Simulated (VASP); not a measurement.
## A VASP 6.6.1 relaxation on CuCl

INCAR

```
EDIFFG = -5E-3
SIGMA = 0.02
ENCUT = 600
LASPH = .TRUE.
NSW = 40
LREAL = .FALSE.
ISIF = 3
ISMEAR = -1
LCHARG = .FALSE.
LWAVE = .FALSE.
EDIFF = 1E-7
NELM = 120
IBRION = 2
PSTRESS = 300
PREC = Accurate
NBANDS = 16
GGA = PE
```

KPOINTS

```
KPOINTS created by Atomic Simulation Environment
0
Gamma
6 6 6
0 0 0
```

POSCAR

```
Cu Cl
 1.0000000000000000
     0.0000000000000000    2.3824619999999999    2.3824619999999999
     2.3824619999999999    0.0000000000000000    2.3824619999999999
     2.3824619999999999    2.3824619999999999    0.0000000000000000
 Cu  Cl
   1   1
Cartesian
  0.0000000000000000  0.0000000000000000  0.0000000000000000
  2.3824619999999999  2.3824619999999999  2.3824619999999999
```

The recommended PBE PAW datasets give the neutral cell 18 valence electrons.

Command

```
mpirun -np 1 vasp_std
```

OSZICAR

```
N       E                     dE             d eps       ncg     rms          rms(c)
DAV:   1     0.115430532374E+03    0.11543E+03   -0.98066E+03   536   0.180E+03
DAV:   2     0.211092171379E+01   -0.11332E+03   -0.10417E+03   560   0.304E+02
DAV:   3    -0.567042246369E+01   -0.77813E+01   -0.76787E+01   688   0.784E+01
DAV:   4    -0.580896205541E+01   -0.13854E+00   -0.13845E+00   576   0.991E+00
DAV:   5    -0.581316663656E+01   -0.42046E-02   -0.42045E-02   728   0.185E+00    0.109E+01
DAV:   6    -0.566397224363E+01    0.14919E+00   -0.13755E+00   656   0.327E+01    0.543E+00
DAV:   7    -0.559746763034E+01    0.66505E-01   -0.54428E-01   552   0.201E+01    0.358E+00
DAV:   8    -0.558895551409E+01    0.85121E-02   -0.19236E-02   832   0.368E+00    0.833E-01
DAV:   9    -0.558860778403E+01    0.34773E-03   -0.45135E-03   768   0.137E+00    0.224E-01
DAV:  10    -0.558852042997E+01    0.87354E-04   -0.35032E-04   800   0.340E-01    0.100E-01
...
DAV:   2    -0.551312769474E+01    0.37265E+00   -0.23305E+00   512   0.471E+01    0.134E+00
DAV:   3    -0.543557984503E+01    0.77548E-01   -0.30751E-01   552   0.167E+01    0.103E+00
DAV:   4    -0.542045990157E+01    0.15120E-01   -0.46886E-02   752   0.355E+00    0.395E-01
DAV:   5    -0.541919694512E+01    0.12630E-02   -0.18138E-03   736   0.492E-01    0.217E-01
DAV:   6    -0.541851040617E+01    0.68654E-03   -0.57504E-04   760   0.712E-01    0.311E-02
DAV:   7    -0.541851345018E+01   -0.30440E-05   -0.57423E-05   704   0.138E-01    0.243E-02
DAV:   8    -0.541851639437E+01   -0.29442E-05   -0.49358E-06   768   0.526E-02    0.998E-03
DAV:   9    -0.541851567340E+01    0.72097E-06   -0.54106E-06   568   0.481E-02    0.415E-03
DAV:  10    -0.541851559073E+01    0.82664E-07   -0.63842E-08   408   0.247E-03
   3 F= -.54702422E+00 E0= -.54702420E+00  d E =-.227852E-01
```

Standard output (part)

```
POSCAR found type information on POSCAR CuCl
 POSCAR found :  2 types and       2 ions
 LDA part: xc-table for (Slater+PW92), standard interpolation
 POSCAR, INCAR and KPOINTS ok, starting setup
 WAVECAR not read
 entering main loop
 curvature:   0.00 expect dE= 0.000E+00 dE for cont linesearch  0.000E+00
 search vector abs. value=  0.950E-01
 bond charge predicted
 trial-energy change:    0.008791  1 .order    0.011509   -0.095033    0.118051
 bond charge predicted
 curvature:  -0.22 expect dE=-0.475E-06 dE for cont linesearch -0.475E-06
 trial: gam=-0.00471 g(F)=  0.243E-60 g(S)=  0.213E-05 ort = 0.450E-03 (trialstep = 0.893E+00)
 search vector abs. value=  0.148E-09
 reached required accuracy - stopping structural energy minimisation
```

From OUTCAR

```
k-points           NKPTS =     16   k-points in BZ     NKDIM =     16   number of bands    NBANDS=     16

   NELECT =      18.0000    total number of electrons

   dimension x,y,z NGX =    28 NGY =   28 NGZ =   28
   dimension x,y,z NGXF=    56 NGYF=   56 NGZF=   56

  energy-cutoff  :      600.00
  volume of cell :       26.02
      direct lattice vectors                 reciprocal lattice vectors
     0.000000000  2.351836303  2.351836303    -0.212599831  0.212599831  0.212599831
     2.351836303  0.000000000  2.351836303     0.212599831 -0.212599831  0.212599831
     2.351836303  2.351836303  0.000000000     0.212599831  0.212599831 -0.212599831

 k-points in reciprocal lattice and weights: KPOINTS created by Atomic Simulation Env
   0.00000000  0.00000000  0.00000000       0.005
   0.16666667  0.00000000  0.00000000       0.037
   0.33333333  0.00000000  0.00000000       0.037
   0.50000000  0.00000000  0.00000000       0.019
   0.16666667  0.16666667  0.00000000       0.028
   0.33333333  0.16666667  0.00000000       0.111
   0.50000000  0.16666667  0.00000000       0.111
  -0.33333333  0.16666667  0.00000000       0.111
   ...

 E-fermi :   9.2621

 k-point     1 :       0.0000    0.0000    0.0000
  band No.  band energies     occupation
      1     -10.2048      2.00000
      2       4.7755      2.00000
      3       4.7755      2.00000
      4       4.7755      2.00000
      5       6.2277      2.00000
      6       6.2277      2.00000
      7       6.2277      2.00000
      8       6.2833      2.00000
      9       6.2833      2.00000
     10      10.4092      0.00000
     11      18.3950      0.00000
     12      18.3950      0.00000
     13      18.3950      0.00000
     14      21.5944      0.00000
     15      22.0728      0.00000
     16      22.0728      0.00000

 k-point     2 :       0.1667    0.0000    0.0000
  band No.  band energies     occupation
      1      -9.9035      2.00000
      2       2.9531      2.00000
      3       3.9834      2.00000
      4       3.9834      2.00000
      5       6.3862      2.00000
      6       6.3862      2.00000
      7       6.5431      2.00000
      8       7.2203      2.00000
      9       7.2203      2.00000
     10      11.8474      0.00000
     11      16.7269      0.00000
     12      17.9641      0.00000
     13      17.9641      0.00000
     14      20.1229      0.00000
     15      20.1229      0.00000
     16      22.3506      0.00000

 k-point     3 :       0.3333    0.0000    0.0000
  band No.  band energies     occupation
      1      -9.1890      2.00000
      2       0.5102      2.00000
      3       3.1394      2.00000
      4       3.1394      2.00000
      5       6.7119      2.00000
      6       6.7119      2.00000
      7       6.8781      2.00000
      8       8.4311      2.00000
      9       8.4311      2.00000
     10      12.3438      0.00000
     11      15.8244      0.00000
     12      15.8244      0.00000
     13      16.9179      0.00000
     14      21.4550      0.00000
     15      21.4550      0.00000
     16      22.2110      0.00000

 ...

  Total        4.8660636      4.8660636      4.8660636      0.0000000      0.0000000      0.0000000
  in kB      299.6657434    299.6657434    299.6657434      0.0000000      0.0000000      0.0000000
  external PRESSURE =      -0.3342566 kB  Pullay stress =     300.0000000 kB

 POSITION                                       TOTAL-FORCE (eV/Angst)
 -----------------------------------------------------------------------------------
      0.00000      0.00000      0.00000        -0.000000      0.000000     -0.000000
      2.35184      2.35184      2.35184         0.000000      0.000000      0.000000
 -----------------------------------------------------------------------------------
    total drift:                                0.000000      0.000000      0.000000

  FREE ENERGIE OF THE ION-ELECTRON SYSTEM (eV)
  ---------------------------------------------------
  free  energy   TOTEN  =        -5.4185155907 eV

  energy  without entropy=       -5.4185155431  energy(sigma->0) =       -5.41851557
```

```json
{"ionic step": "1", "ΔH (meV/atom)": "0.0", "volume (Å³)": "27.05", "largest force (eV/Å)": "0.000", "pressure (GPa)": "23.21", "electronic steps": "14"}
{"ionic step": "2", "ΔH (meV/atom)": "4.4", "volume (Å³)": "24.86", "largest force (eV/Å)": "0.000", "pressure (GPa)": "39.17", "electronic steps": "11"}
{"ionic step": "3", "ΔH (meV/atom)": "-11.4", "volume (Å³)": "26.02", "largest force (eV/Å)": "0.000", "pressure (GPa)": "29.97", "electronic steps": "10"}
```

It converged. Results: relaxed cell vector lengths 3.326, 3.326, 3.326 Å; relaxed cell volume 26.02 Å³.

On sound settings the PBE relaxation ends at 33.92 Å³.

The run took about 27 s on one core of a shared host (Intel Xeon Platinum 8488C) and held 0.16 GiB at most.
